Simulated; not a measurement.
Theory: DFT PBE, scalar-relativistic, plane waves, PAW, and for the lanthanide a 4f-in-core norm-conserving potential. Settings: cutoff 660 eV, Γ-centred meshes spaced at most about 0.3 Å⁻¹, and about 0.25 Å⁻¹ or finer for metals (2π included), Gaussian smearing. No spin polarisation.

All energies are static (0 K, no zero-point motion).

**Question.** Order these relaxed structures of Pr2B by energy, lowest first, with the energy over the lowest of them.
1. Space group Pnnm (No. 58), orthorhombic, a = 6.604 Å, b = 6.713 Å, c = 3.757 Å. Pr has 3 B at 2.73–2.76 Å and 12 Pr at 3.76–4.18 Å; around B lie 6 Pr at 2.73–2.76 Å.
2. Space group P-3m1 (No. 164), trigonal, a = 3.861 Å, c = 6.723 Å. Around Pr lie 3 B at 2.68 Å, 9 Pr at 3.73–3.86 Å and 3 Pr at 4.35 Å; around B lie 6 Pr at 2.68 Å.

**Answer.** 2 (0 meV/atom), 1 (38 meV/atom). Forms: cell 2 anti-cadmium iodide type, P-3m1; cell 1 anti-CaCl2 type, Pnnm. Counting B atoms around Pr (those within 1.25 times the shortest such distance or 1.15 times the sum of covalent radii): cell 2 has Pr 3; cell 1 has Pr 3. Both come from invented guesses. Even the lowest of the cells shown lies +0.17 eV/atom against the elements.

Cells relaxed within their symmetry can be saddle points. Some types were kept out of the candidates beforehand, so the set may lack a known form.

The lanthanide is trivalent by construction, without f bands, f moments or other valences. The reference runs of the other elements, and any phases without the lanthanide, used 420 eV, which shifts energies against them by under 10 meV/atom. The lanthanide's reference is the lowest of its hcp, dhcp and fcc cells.
